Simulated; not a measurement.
Ge₃Te₄Pb (ordering on rocksalt) by several functionals

All numbers come from a PAW code. All values are calculated for a non-magnetic cell, which may be hypothetical.

Ge₃Te₄Pb, ordered on the rocksalt lattice (I4/mmm) with 8 atoms a cell, relaxed with r2SCAN. Space group I4/mmm (No. 139), tetragonal; a = 6.146 Å, c = 12.258 Å in the conventional setting, 28.94 Å³ an atom. Around Ge lie 6 Te at 3.06–3.08 Å; around Te lie 4 Ge at 3.06–3.07 Å and 2 Pb at 3.07 Å; around Ge lie 6 Te at 2.94–3.07 Å; around Te lie 5 Ge at 2.94–3.08 Å and 1 Pb at 3.19 Å; around Pb lie 6 Te at 3.07–3.19 Å.

```xyz
8
Lattice="-3.0729 3.0729 6.1288 3.0729 -3.0729 6.1288 3.0729 3.0729 -6.1288" Properties=species:S:1:pos:R:3 pbc="T T T"
Ge    0.0000    3.0729    3.0644
Te    0.0000    3.0729    0.0000
Ge    0.0000    0.0000    0.0000
Te    0.0000    0.0000    9.3147
Ge    3.0729    0.0000    3.0644
Te    3.0729    0.0000    0.0000
Pb    0.0000    0.0000    6.1288
Te    0.0000    0.0000    2.9429
```

Relaxed lattice by functional, symmetry kept:
```tsv
functional	k mesh	a (Å)	c (Å)	volume (Å³/atom)
PBE	6×6×6	6.183	12.333	29.46
r2SCAN	6×6×6	6.146	12.258	28.94
```

Band edges at fixed r2SCAN geometry:
```tsv
level	k mesh	gap (eV)	kind	edges	least direct gap (eV)
PBE	6×6×6	0.29	direct	X	0.29
PBE+SOC	6×6×6	0.05	direct	X	0.05
r2SCAN	6×6×6	0.21	direct	X	0.21
HSE06	4×4×4	0.49	direct	X	0.49
PBE0	4×4×4	1.00	direct	X	1.00
```
PBE, PBE+SOC: smearing of 0.02 eV; the others have fixed occupations.
Wave cutoffs: 420 eV, 500 eV (r2SCAN). Gaps under 0.1 eV (PBE+SOC) can't be told from a closed one: the bands may be in normal order or already inverted, which a gap's size doesn't show.

HSE06 gives a direct gap of 0.49 eV at X. Spin-orbit coupling changes the PBE gap by -0.24 eV, to 0.05 eV. With so small a gap spin-orbit coupling can invert the bands, which the size of the gap doesn't show: the edges may have crossed and parted again.

r2SCAN covers -38 % of the step from PBE to HSE06. For gaps to 0.1 eV, spin-orbit coupling (up to 0.24 eV here) has to be included. Among these functionals the gap stays direct.

Only the levels marked +SOC include spin-orbit coupling.
